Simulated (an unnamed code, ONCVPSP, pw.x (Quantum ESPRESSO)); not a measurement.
# antimony: does the ONCV potential hold in the solid?

* Element: antimony (Sb)
* Generator: ONCVPSP 4.0.1
* Type: optimised norm-conserving Vanderbilt (ONCV)
* Functional: PBE
* Relativity: scalar-relativistic
* Frozen core: [Kr] 4d10
* Valence charge: 5
* Reference configuration: 5s2 5p3
* Partial waves: 5s: rc 1.95 bohr, ncon 4, nbas 7, qcut 3.4 1/bohr, 2 projectors, debl 2.9 Ha; 5p: rc 1.95 bohr, ncon 3, nbas 6, qcut 2.8 1/bohr, local; d scattering state at 0.11 Ha: rc 2.60 bohr, ncon 4, nbas 9, qcut 3.2 1/bohr, 1 projector
* Local potential: the p channel
* Core correction: Teter function, fcfact 2.75, rcfact 1.75

Atomic tests: cutoffs needed: 11 Ha and 27 Ha (the cutoffs (Ha) at which the residual kinetic energy of the hardest occupied pseudo-wave falls to 1 and 0.1 mHa per electron); ghost test: no bound ghost flagged; no localised positive-energy state flagged; largest excitation error: -778 meV (all-electron minus pseudo) for 5s2 5p0, out of 4 test configurations.

Crystal test: fcc Sb in pw.x 7.5, no spin, 12³ k-points, Fermi–Dirac smearing 0.01 Ry, cutoffs 65/260 Ry. The reference is all-electron LAPW (unnamed code) with the same functional, mesh and smearing; V0 and B0 come from Birch–Murnaghan fits to the pressures at five volumes. Errors are pseudo minus all-electron; Δ is the rms difference of the E(V) curves that follow from these fits, minima aligned, over ±6 % about the mean V0. Mesh and smearing are coarse, so the numbers serve the comparison and aren't converged zero-temperature values; the lattice is a test structure that the element need not adopt.

All-electron: a0 = 4.797 Å (V0 = 27.60 Å³/atom), B0 = 57.8 GPa.

How far does the potential miss the all-electron equation of state?

mean pressure error (GPa): +3.24. The pressure does not cross zero within the volumes sampled, so no fit is given. This is a poor potential for the solid.

| V (Å³/atom) | P all-electron (GPa) | P pseudo (GPa) |
| --- | --- | --- |
| 26.216 | 3.31 | 7.14 |
| 26.906 | 1.55 | 5.05 |
| 27.596 | -0.00 | 3.21 |
| 28.286 | -1.35 | 1.59 |
| 28.976 | -2.54 | 0.17 |

At the middle volume, how do free energy and pressure move when the wave cutoff is lowered (ecutrho kept at four times it)?

```csv
cutoff (Ry),shift of F (meV/atom),shift of P (GPa)
29,+61.2,-0.19
39,+53.3,-0.26
52,+12.2,-0.43
```

The run at the middle volume (72 k-points, 6 iterations) took about 5.8 s on one core of a shared host (AMD EPYC 9R45 96-Core Processor, 96 threads, 376 GiB, load 36).
